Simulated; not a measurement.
An input (plane waves, PAW) for MoSi2-type HfSi2 that has something wrong with it:

```yaml
crystal:
  lattice:
    - [-1.6364095098, 1.6364095098, 4.5280218183]
    - [1.6364095098, -1.6364095098, 4.5280218183]
    - [1.6364095098, 1.6364095098, -4.5280218183]
  atoms:
    - { symbol: Hf, position: [0.0, 0.0, 0.0], spin: 2.0 }
    - { symbol: Si, position: [0.3149249281, 0.3149249281, 0.0] }
    - { symbol: Si, position: [0.6850750719, 0.6850750719, 0.0] }
basis:
  ecutwfc: 420
  ecutrho_ratio: 4
kpoints:
  mp_grid: { grid: [14, 14, 14] }
hamiltonian:
  xc: pbe
scf:
  occupations: { method: gaussian, width: 0.05 }
  max_iter: 60
output:
  forces: true
  stress: true
```

Launched as:
```sh
dft run input.yaml --threads 2 --pin off --max-ram 2662MiB --backend cpu --events-out ev --progress --plain --runs-dir out
```

**Question.** What is wrong with it?

**Answer.** A moment without spin polarisation. Against the sound input: crystal.atoms[0].spin: 2.0 (the cap on iterations is only a precaution).

What the program printed:

```
Error: inconsistent input (magnetization.spin_polarized): false but per-atom `spin:`, `per_species`, `initial_magnetization`, `magnetic_field`, or `spin_locking` is set
```

The input was refused before any iteration. Cost: 0.03 s on 2 threads of Arm Neoverse V1, with other jobs on the host, peak memory 0.03 GiB. The run before the change (PBE, 420 eV, 14×14×14 mesh) gave:

```tsv
run	P (GPa)	gap on the mesh (eV)	cell moment (μB)	largest force component (eV/Å)
sound	0.0	metal	–	0.001
```

This is a trial structure; measured cells of the compound in the Crystallography Open Database are in space group Cmcm.
